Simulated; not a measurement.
Task: Write an input for a single-point calculation of LuN with PBEsol (scalar-relativistic), a cutoff of 420 eV (density cutoff 4 times that), a Γ-centred 10×10×10 mesh and Gaussian smearing of 0.05 eV, without spin polarisation. Forces, stress and eigenvalues are wanted. The structure:
```
Lu N
1.0
     0.0000000000    2.6277982032    2.6277982032
     2.6277982032    0.0000000000    2.6277982032
     2.6277982032    2.6277982032    0.0000000000
Lu N
1 1
Direct
  0.0000000000 0.0000000000 0.0000000000
  0.2500000000 0.2500000000 0.2500000000
```

Result: 
```yaml
crystal:
  lattice:
    - [0.0, 2.6277982032, 2.6277982032]
    - [2.6277982032, 0.0, 2.6277982032]
    - [2.6277982032, 2.6277982032, 0.0]
  atoms:
    - { symbol: Lu, position: [0.0, 0.0, 0.0] }
    - { symbol: "N", position: [0.25, 0.25, 0.25] }
basis:
  ecutwfc: 420
  ecutrho_ratio: 4
kpoints:
  mp_grid: { grid: [10, 10, 10] }
hamiltonian:
  xc: pbesol
scf:
  occupations: { method: gaussian, width: 0.05 }
output:
  forces: true
  stress: true
  eigenvalues: true
```

Run as written, it has 30 valence electrons, 725 plane waves at Γ, 24 symmetry operations and 47 irreducible k-points; it took 8 SCF iterations in all. 

The start was a prototype's sites filled with these elements. The Crystallography Open Database lists the compound in space group Fm-3m (rock salt), so this is a trial structure.

Timing: the PBEsol single point behind this (2 atoms in its input) took 0.85 s of wall time on 4 threads (processor not recorded). The program was a development build.
